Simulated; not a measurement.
Level of theory: DFT PBE, scalar-relativistic, plane waves, PAW. All cells share a 420 eV cutoff and Γ-centred k meshes spaced at most about 0.3 Å⁻¹ (about 0.25 or finer for metals, 2π included). No spin polarisation.

All energies are static (0 K, no zero-point motion).

Compare these two cells of Sn2PbS3, each relaxed at this level.

A.

Space group P1 (No. 1). a = 5.971 Å, b = 6.097 Å, c = 9.351 Å, α = 89.54°, β = 72.89°, γ = 89.91°
```csv
atom,site,symmetry,x,y,z
Sn,1a,1,0.6390,0.0171,0.6779
Sn,1a,1,0.1395,0.4842,0.6760
Sn,1a,1,0.3122,0.0222,0.3467
Sn,1a,1,0.8127,0.4769,0.3450
Pb,1a,1,0.9899,0.0105,0.0071
Pb,1a,1,0.4906,0.4896,0.0056
S,1a,1,0.8673,0.0473,0.3285
S,1a,1,0.3677,0.4517,0.3261
S,1a,1,0.5042,0.0151,0.9863
S,1a,1,0.0047,0.4843,0.9835
S,1a,1,0.1861,0.0496,0.6598
S,1a,1,0.6862,0.4516,0.6574
```

B.

Space group Cm (No. 8). a = 7.230 Å, b = 12.507 Å, c = 4.208 Å, α = 90.00°, β = 124.40°, γ = 90.00°
```tsv
atom	site	symmetry	x	y	z
Sn	4b	1	0.3380	0.6655	0.0296
Pb	2a	m	0.3453	0.0000	0.0467
S	4b	1	0.8799	0.6709	0.6049
S	2a	m	0.8522	0.0000	0.5839
```

Question: Which form is favoured at zero pressure, and by what margin per atom?

Answer: A is lower, by 7 meV/atom. A has Sn and Pb ordered on rock salt sites, space group P1 (No. 1), 27.1 Å³/atom and a gap of 0.81 eV on its mesh; B has Sn and Pb ordered on rock salt sites, space group Cm (No. 8), 26.2 Å³/atom and a gap of 0.05 eV. Counting S atoms around Pb and Sn (those within 1.25 times the shortest such distance or 1.15 times the sum of covalent radii, 1.27 where that leaves under three; a plus sign parts nearer from farther groups), A has Sn 3+2, Pb 6 and B has Sn 6, Pb 6. The lower one is the more open, so pressure narrows the difference. In A, Sn on its first site is surrounded by 3 S at 2.66–2.76 Å, 2 S at 3.15–3.23 Å and 1 S at 3.46 Å; around Pb on its first site lie 6 S at 2.89–3.22 Å; S on its first site is surrounded by 2 Sn at 2.64–2.72 Å, 1 Pb at 2.89 Å and 2 Sn at 3.15–3.27 Å; 9 more sites not described. In B, around Sn lie 3 S at 2.73–2.84 Å and 3 S at 3.05–3.24 Å; Pb is surrounded by 6 S at 2.93–3.08 Å; S on a site of symmetry 1 is surrounded by 2 Sn at 2.73–2.84 Å, 2 Pb at 2.93–3.08 Å, 1 Sn at 3.05 Å and 1 Sn at 3.24 Å; 1 more site not described. Origin: A, invented, then shaken at random and relaxed again; B, invented.

For metals, differences of a few meV/atom aren't resolved. These runs have no spin–orbit coupling, which can matter for Pb. Kohn–Sham gaps at this level usually fall short of measured ones. The missing spin–orbit coupling can work the other way here. Cells relaxed within their symmetry can be saddle points.
